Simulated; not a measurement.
Theory: DFT PBE, scalar-relativistic, plane waves, PAW. Settings: cutoff 420 eV, Γ-centred meshes spaced at most about 0.3 Å⁻¹, and about 0.25 Å⁻¹ or finer for metals (2π included), Gaussian smearing. No spin polarisation.

These are static total energies at zero pressure.

Question: Which of these relaxed structures of La₂Y₂O is the lowest in energy?
A.

```
La Y O
1.0
     3.71165    0.00000    0.00000
    -1.85583    3.21438    0.00000
     0.00000    0.00000   12.10197
La Y O
2 2 1
Cartesian
  0.0000 2.1429 1.4230
  1.8558 1.0715 10.6790
  1.8558 1.0715 4.6848
  0.0000 2.1429 7.4172
  0.0000 0.0000 0.0000
```

B.

```
La Y O
1.0
    -2.40021    2.40021    5.87467
     2.40021   -2.40021    5.87467
     2.40021    2.40021   -5.87467
La Y O
2 2 1
Cartesian
  0.0000 0.0000 2.6816
  0.0000 0.0000 9.0677
  0.0000 2.4002 0.0000
  2.4002 0.0000 0.0000
  0.0000 0.0000 0.0000
```

C.

```
La Y O
1.0
     4.83767    0.00000    0.00000
     0.00000    4.83767    0.00000
     0.00000    0.00000    5.58040
La Y O
2 2 1
Cartesian
  2.4188 2.4188 0.0000
  0.0000 0.0000 0.0000
  0.0000 2.4188 2.7902
  2.4188 0.0000 2.7902
  2.4188 2.4188 2.7902
```

Answer: B. The next of these, C, lies 36 meV/atom higher. Forms: B I4/mmm; C P4/mmm; A P-3m1. Counting La or Y atoms around O (for each partner element, those within 1.25 times its shortest distance or 1.15 times the sum of covalent radii, where it is the nearest in units of that sum or under 1.3): B has O 6; C has O 6; A has O 6. All come from invented guesses. The lowest form computed isn't among them: it has space group I4/mmm (No. 139), 27.4 Å³/atom and lies 23 meV/atom below the best shown.

Cells relaxed within their symmetry can be saddle points. Some types were kept out of the candidates beforehand, so the set may lack a known form.
